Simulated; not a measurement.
## Settings compared: CdSe

The input file (plane waves):

```yaml
crystal:
  lattice:
    - [2.362526, 4.092013, 0.0]
    - [-2.362526, 4.092013, 0.0]
    - [0.0, 0.0, 7.617289]
  atoms:
    - { symbol: Se, position: [0.3333, 0.3334, 0.382] }
    - { symbol: Se, position: [0.6666, 0.6667, 0.882] }
    - { symbol: Cd, position: [0.3333, 0.3334, 0.0] }
    - { symbol: Cd, position: [0.6666, 0.6667, 0.5] }
  symmetry: { tolerance: 0.0003 }
kpoints:
  mp_grid: { grid: [5, 5, 3], shift: [0, 0, 0] }
magnetization:
  spin_polarized: false
scf:
  occupations: { method: methfessel_paxton, width: 0.0779 }
hamiltonian:
  pseudopotentials: { kind: paw }
  xc: pbe
basis:
  ecutwfc: 420
output:
  forces: true
  stress: true
  eigenvalues: true
```

The command:

```bash
dft run input.yaml --threads 1 --pin off --max-ram 2560MiB --backend cpu --events-out ev --progress --plain --runs-dir out
```

Origin of the cell: a known structure type with other elements, at an estimated volume, so it need not be a known compound.

Output of this run (shortened):

```
Warning: the atoms were moved onto the symmetric positions of the space group found under crystal.symmetry.tolerance 3.0e-4 (fractional; no operation is sought that the atoms, as they stand i […]
Pseudopotentials: kind: paw
Pseudopotential: Se, paw, valence charge 16, recommended cutoff 420 eV (normal), Se.paw
Pseudopotential: Cd, paw, valence charge 20, recommended cutoff 420 eV (normal), Cd.paw
Functional definition: PBE
  exchange = pbe_x(kappa = kappa, mu = beta*pi^2/3)
  correlation = pbe_c(beta = beta)
Crystal: 4 atoms, lattice volume = 147.280 Å³
Basis set: ecut = 420 eV, 2863 PW (Γ), exchange–correlation on 64×64×108 points (8 copies of the dense FFT grid, shifted against one another)
Bands: 44, of which v1, the nominal top of the filled ones, is band 36 counted from 1 (35 counted from 0)
Symmetry: 12 space group operations
Space group: P63mc (ITA 186), of the structure as read, at distance tolerance 1.6e-3 Å
[… 5 lines left out …]
Initial density: superposition of atomic densities (neutral atoms: chi_scale 0, normalization atom), corrected by the library's trained network
Functional: x = pbe(κ = 0.804, μ = 0.219515), c = pbe(β = 0.066725)
SCF iter   1: F=—  HF=-27448.948769 eV  Δρ=1.18e-3  dr2=4.20e-3  defer=5
SCF iter   2: F=—  HF=-27448.949383 eV  S|Δr|=    0.00e0  Δρ=5.88e-4  dr2=9.21e-4  defer=18
SCF iter   3: F=—  HF=-27448.949008 eV  S|Δr|=    0.00e0  Δρ=1.38e-4  dr2=3.55e-5  defer=10
SCF iter   4: F=—  HF=-27448.949070 eV  S|Δr|=    0.00e0  Δρ=4.87e-5  dr2=2.23e-6  defer=10
SCF iter   5: F=—  HF=-27448.949082 eV  S|Δr|=    0.00e0  Δρ=1.22e-5  dr2=2.34e-7  defer=10
SCF iter   6: F=-27448.949084 eV  HF=-27448.949084 eV  S|Δr|=    0.00e0  Δρ=3.81e-6  dr2=2.43e-8
SCF 1 converged in 6 iterations: F = -27448.949084 eV  dr2 = 2.43e-8
SCF converged after 6 iterations
Stability not checked: this state was not tested for a lower state beside it, because cold or Methfessel-Paxton smearing, or corrected tetrahedra, fill the levels in a way that the test cannot read (fill_not_monotonic; […]
Free energy (F): -27448.949084 eV
Harris-Foulkes:  -27448.949084 eV  (|F-HF|=2.71e-8)
Internal energy: -27448.949154 eV  (E = F + TS)
E sigma→0 (E₀):  -27448.949101 eV
Entropy (-TS):   0.000070 eV (0.018 meV/atom)
Fermi energy:    4.220766 eV
--- Per-component energies (eV) ---
  E_band       = -1987.818488
  E_kinetic    = 1238.352262
  E_local      = -13993.206827  (includes V_loc(G=0)·N_el)
  E_nonlocal   = -1123.004364
  E_hartree    = 6584.804222
  E_xc         = -556.643487
  E_vxc        = -632.361018  (∫ρ·V_xc dr)
  E_paw        = -11991.756577  (= ΣΔE_a)
  E_vpaw       = -647.200207  (= ΣTr[D̂ρ^β])
  E_aug_tail   = -0.001129  (compensation charges beyond the density's cutoff)
  E_ewald      = -7607.493254
  E_smearing   = 0.000070  (= −TS)
  Σ components = -27448.949084   (vs F -27448.949084, Δ=0.00e0)
--- Forces (eV/Å), atoms counted from 1 ---
  atom   1  Se    -0.000000     0.000000    -0.059712
  atom   2  Se     0.000000    -0.000000    -0.059712
  atom   3  Cd    -0.000000     0.000000     0.059710
  atom   4  Cd    -0.000000     0.000000     0.059710
  max |Σ_I F_I| component: 2.31e-6 eV/Å
--- Stress (GPa, compression-positive) ---
       -5.872068       0.000000       0.000000
        0.000000      -5.872068      -0.000000
        0.000000       0.000000      -5.499929
  P = ⅓ Tr σ = -5.7480 GPa (-57.480 kbar)
```

The same input was run again with these changes:

1. `basis.ecutwfc` 420 → "450 eV"; `kpoints.mp_grid.shift` [0, 0, 0] → [0.5, 0.5, 0.5]; `hamiltonian.dispersion` default → d3bj
2. `scf.initial_density.chi_scale` default → 0.1; `scf.lower_state_search` default → light
3. `scf.occupations.width` 0.0779 → default; `scf.occupations.method` methfessel_paxton → tetrahedron_uncorrected
4. `scf.n_extra_bands` default → 0; `scf.occupations` { method: methfessel_paxton, width: 0.0779 } → { method: fermi_dirac, width: 0.3 }; `scf.max_iter` default → 100

```csv
run,end,SCF iterations,P (GPa),max force component (eV/Å),moment (μB),ΔE(σ→0) (meV/atom)
base,converged,6,-5.75,0.060,–,0
1,converged,7,-6.97,0.059,–,–
2,converged,9,-5.75,0.060,–,0.00
3,converged,7,-5.75,0.060,–,-0.04
4,input refused,0,–,–,–,–
```

Energies are compared only where functional, datasets, charge and starting cell are the same.

Caveats of the base run: the k mesh is coarse if the cell is a metal.

Run 1: the k mesh keeps only part of the crystal's symmetry.

The base run took 2.7 s on 1 thread of Intel(R) Xeon(R) 6975P-C (Granite Rapids) (shared host), peak memory 0.42 GiB, from the program's own first density.
